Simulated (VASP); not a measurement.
# Find the fault: SO₂F₂, atomisation energy

SO₂F₂, molecule in box, 5 atoms in the cell. PBE; PAW potentials O, S, F (PBE set).

The run ends normally, but its results are wrong: atomisation energy 19.497 in place of 18.968 eV.

The input:

INCAR.step1:
```
PREC = Accurate ; ENCUT = 525
EDIFF = 1E-6 ; ISMEAR = 0
SIGMA = 0.5 ; LREAL = False
LASPH = True ; ALGO = Normal
NELM = 300 ; LWAVE = False
LCHARG = False ; GGA = PE
ISYM = 2 ; ISPIN = 2
MAGMOM = 2 ; LMAXMIX = 4
NBANDS = 9
```

INCAR.step3, as INCAR.step1 but for:
```
- MAGMOM = 2
- NBANDS = 9
+ MAGMOM = 1
+ NBANDS = 10
```

INCAR.step4:
```
PREC = Accurate ; ENCUT = 525
EDIFF = 1E-6 ; ISMEAR = 0
SIGMA = 0.01 ; LREAL = False
LASPH = True ; ALGO = Normal
NELM = 120 ; LWAVE = False
LCHARG = False ; GGA = PE
ISYM = 0 ; IBRION = 2
NSW = 40 ; EDIFFG = -0.01
```

KPOINTS:
```
Automatic mesh
0
Gamma
  1 1 1
  0 0 0
```

POSCAR.step1:
```
O
1.0
   12.0000000000      0.0000000000      0.0000000000
    0.0000000000     12.4000000000      0.0000000000
    0.0000000000      0.0000000000     12.8000000000
O
1
Direct
    0.5000000000      0.5000000000      0.5000000000
```

POSCAR.step2:
```
S
1.0
   12.0000000000      0.0000000000      0.0000000000
    0.0000000000     12.4000000000      0.0000000000
    0.0000000000      0.0000000000     12.8000000000
S
1
Direct
    0.5000000000      0.5000000000      0.5000000000
```

POSCAR.step3:
```
F
1.0
   12.0000000000      0.0000000000      0.0000000000
    0.0000000000     12.4000000000      0.0000000000
    0.0000000000      0.0000000000     12.8000000000
F
1
Direct
    0.5000000000      0.5000000000      0.5000000000
```

POSCAR.step4:
```
SO2F2
1.0
   12.3100000000      0.0000000000      0.0000000000
    0.0000000000     12.3100000000      0.0000000000
    0.0000000000      0.0000000000     12.3100000000
O S F
2 1 2
Direct
    0.4690978844      0.4657751348      0.5931983333
    0.5937841659      0.4073536780      0.4420119446
    0.5070812769      0.4698530785      0.4846493996
    0.4062158341      0.4560437524      0.4068016667
    0.5282114401      0.5926463220      0.4546299611
```

Commands (each step's output is kept before the next begins):
```
cat potpaw_PBE.64/O/POTCAR > POTCAR
cp INCAR.step1 INCAR
cp POSCAR.step1 POSCAR
mpirun -np 4 vasp_gam > vasp.out
cat potpaw_PBE.64/S/POTCAR > POTCAR
rm WAVECAR CHG
cp POSCAR.step2 POSCAR
mpirun -np 4 vasp_gam > vasp.out
cat potpaw_PBE.64/F/POTCAR > POTCAR
rm WAVECAR CHG
cp INCAR.step3 INCAR
cp POSCAR.step3 POSCAR
mpirun -np 4 vasp_gam > vasp.out
cat potpaw_PBE.64/O/POTCAR potpaw_PBE.64/S/POTCAR potpaw_PBE.64/F/POTCAR > POTCAR
rm WAVECAR CHG
cp INCAR.step4 INCAR
cp POSCAR.step4 POSCAR
mpirun -np 4 vasp_gam > vasp.out
```

## Answer

Cause: free atom kept spherical by wide smearing.

Changes that mend it:
```
(steps 1 and 2 and 3)
- SIGMA = 0.5
- ALGO = Normal
- ISYM = 2
+ SIGMA = 0.002
+ ALGO = All
+ ISYM = 0
+ ISEARCH = 1
```

The working inputs serve as the yardstick here. Their own meshes and cutoffs needn't be converged.

Time and hardware: 3 timed runs behind this (inputs of 5 atoms) took 3 min to 1.7 h of wall time each, on 4 MPI ranks of Intel Xeon 6975P-C (Granite Rapids). Of these: PBE relaxation, 1.7 h. The hosts were shared with other jobs, which can slow a run.
